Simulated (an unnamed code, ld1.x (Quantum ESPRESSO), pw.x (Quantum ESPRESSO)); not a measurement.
**Th: does the PAW potential hold in the solid?**

ld1.x (Quantum ESPRESSO) 7.5 input, shortened:

```
&input
   title='Th', zed=90., rel=1, dft='PBE', iswitch=3,
   config='[Rn] 5f0 6d2 7s2 7p0'
 /
 &inputp
   pseudotype=3, lpaw=.true., tm=.true., lloc=-1, rcloc=4.20,
   nlcc=.false.,
   which_augfun='PSQ', rmatch_augfun_nc=.true.
 /
8
6S  1  0   2.00   0.00  2.25  2.65  0.0
7S  2  0   2.00   0.00  2.25  2.65  0.0
6P  2  1   6.00   0.00  2.80  3.30  0.0
7P  3  1   0.00   0.00  2.80  3.30  0.0
6D  3  2   2.00   0.00  3.55  4.50  0.0
6D  3  2   0.00   1.45  3.55  4.50  0.0
5F  4  3   0.00   0.00  1.75  2.15  0.0
5F  4  3   0.00   4.65  1.75  2.15  0.0
 &test
   configts(1)='5f0 6s2 6p6 6d2 7s2 7p0'
 /
```

Atomic tests: cutoffs needed: 12 Ry and 15 Ry (the cutoffs (Ry, on a coarse ladder) from which the occupation-weighted sum of valence levels, in a spherical-Bessel basis at the reference potential, stays within 10 and 1 mRy of its value at 400 Ry) The cutoffs count occupied waves only; the empty 5f level needs 25 Ry at the loose tolerance.; ghost test: no extra level below or beside the all-electron valence levels (s, p, d, f tested) (spherical-Bessel basis up to 400 Ry, 20 bohr box); configuration tests: test run stopped at test 6 of 7 (negative rho), 5 before it not solved.

Crystal test: bcc Th in pw.x 7.5, no spin, 12³ k-points, Fermi–Dirac smearing 0.01 Ry, cutoffs 40/320 Ry. The lattice is a test structure that the element need not adopt, and mesh and smearing are coarse.

pw.x input:

```
&control
  calculation='scf', prefix='x', pseudo_dir='./', outdir='./tmp', tstress=.true., disk_io='none'
/
&system
  ibrav=0, nat=1, ntyp=1, ecutwfc=40, ecutrho=320, nbnd=14,
  occupations='smearing', smearing='fd', degauss=0.01
/
&electrons
  conv_thr=1e-09, mixing_beta=0.4, electron_maxstep=70
/
ATOMIC_SPECIES
Th 1.0 Th.UPF
CELL_PARAMETERS angstrom
  -2.01814734 2.01814734 2.01814734
  2.01814734 -2.01814734 2.01814734
  2.01814734 2.01814734 -2.01814734
ATOMIC_POSITIONS crystal
Th 0.0000 0.0000 0.0000
K_POINTS automatic
12 12 12 0 0 0
```

```bash
pw.x < Th.scf.in > Th.scf.out
```

Problem. How does the run end?

Solution. Failed: no self-consistency to 1e-9 Ry within 70 iterations. The largest radius (4.50 bohr) exceeds half the bond length (3.30 bohr), so the spheres overlap, which is one possible source of error among others. Atomic configuration tests: test run stopped at test 6 of 7 (negative rho), 5 before it not solved. The log shows:

```
     scf convergence threshold =      1.0E-09
     Exchange-correlation= SLA  PW   PBX  PBC
     number of k points=    72  Fermi-Dirac smearing, width (Ry)=  0.0100
     iteration #  1     ecut=    40.00 Ry     beta= 0.40
     negative rho (up, down):  8.640E-01 0.000E+00
     total energy              =    -964.97153260 Ry
     estimated scf accuracy    <       3.57464857 Ry
     iteration #  2     ecut=    40.00 Ry     beta= 0.40
     negative rho (up, down):  4.400E-01 0.000E+00
     total energy              =    -965.64925681 Ry
     estimated scf accuracy    <       1.23294077 Ry
     iteration #  3     ecut=    40.00 Ry     beta= 0.40
     negative rho (up, down):  5.043E-01 0.000E+00
     total energy              =    -965.47946240 Ry
     estimated scf accuracy    <       1.12662553 Ry
     iteration #  4     ecut=    40.00 Ry     beta= 0.40
     negative rho (up, down):  4.960E-01 0.000E+00
     total energy              =    -965.51869643 Ry
     estimated scf accuracy    <       0.13092922 Ry
     [... 62 iterations left out ...]
     iteration # 67     ecut=    40.00 Ry     beta= 0.40
     negative rho (up, down):  1.834E-01 0.000E+00
     total energy              =    -965.94958677 Ry
     estimated scf accuracy    <       0.75070712 Ry
     iteration # 68     ecut=    40.00 Ry     beta= 0.40
     negative rho (up, down):  2.511E-01 0.000E+00
     total energy              =    -965.98415797 Ry
     estimated scf accuracy    <       0.06788710 Ry
     iteration # 69     ecut=    40.00 Ry     beta= 0.40
     negative rho (up, down):  3.101E-01 0.000E+00
     total energy              =    -965.98860925 Ry
     estimated scf accuracy    <       0.03454530 Ry
     iteration # 70     ecut=    40.00 Ry     beta= 0.40
     negative rho (up, down):  3.242E-01 0.000E+00
     total energy              =    -966.00264069 Ry
     estimated scf accuracy    <       0.38245462 Ry
     convergence NOT achieved after  70 iterations: stopping
     Message from routine punch:
     Nothing written, as per user request (disk_io='none')
```
